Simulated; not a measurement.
All numbers below come from an electronic-structure code, DFT PBE, scalar-relativistic, plane waves, PAW. All cells share a 420 eV cutoff and Γ-centred k meshes spaced at most about 0.3 Å⁻¹ (about 0.25 or finer for metals, 2π included). No spin polarisation.

Temperature and zero-point effects are left out.

Two forms of Si₂P were relaxed alike.

A.

```
CELL_PARAMETERS angstrom
1.82679 1.05470 11.88700
-1.82679 1.05470 11.88700
0.00000 -2.10940 11.88700
ATOMIC_POSITIONS crystal
Si 0.58830 0.58830 0.58830
Si 0.41170 0.41170 0.41170
Si 0.34576 0.34576 0.34576
Si 0.65424 0.65424 0.65424
P 0.89445 0.89445 0.89445
P 0.10555 0.10555 0.10555
```

B.

```
CELL_PARAMETERS angstrom
3.47619 0.00000 0.00000
-1.73809 3.01047 0.00000
0.00000 0.00000 4.50168
ATOMIC_POSITIONS crystal
Si 0.66667 0.33333 0.82319
Si 0.33333 0.66667 0.17681
P 0.00000 0.00000 0.50000
```

Task: Which would you expect to be lower, and how large is the difference?

Result: A is lower, by 242 meV/atom. A has space group R-3m (No. 166), 22.9 Å³/atom and a gap of 0.79 eV on its mesh; B has the anti-cadmium iodide type, space group P-3m1 (No. 164), 15.7 Å³/atom and no gap. Counting P atoms around Si (those within 1.25 times the shortest such distance or 1.15 times the sum of covalent radii; a plus sign parts nearer from farther groups; the shortest distance is added where it is long for a bond; a slash parts the counts of unlike sites), A has Si 3/3+3 from 3.9 Å and B has Si 3. A holds Si–Si nets (shortest 2.29 Å); in B the shortest Si–Si distance is 2.56 Å, near bonding range too. In A, around Si on its first site lie 3 P at 2.32 Å and 1 Si at 2.35 Å; Si on its second site is surrounded by 4 Si at 2.29–2.35 Å; around P lie 3 Si at 2.32 Å. In B, Si is surrounded by 3 P at 2.48 Å and 3 Si at 2.56 Å; P is surrounded by 6 Si at 2.48 Å. Both come from invented guesses.

Weakly bound directions are ill-defined at this level, which has no dispersion term (R-3m), and this can change margins and order among such cells. Kohn–Sham gaps at this level usually fall short of measured ones. In P-3m1 an odd number of electrons in the primitive cell allows no gap without spin; a larger cell or a magnetic state could open one. Cells relaxed within their symmetry can be saddle points.
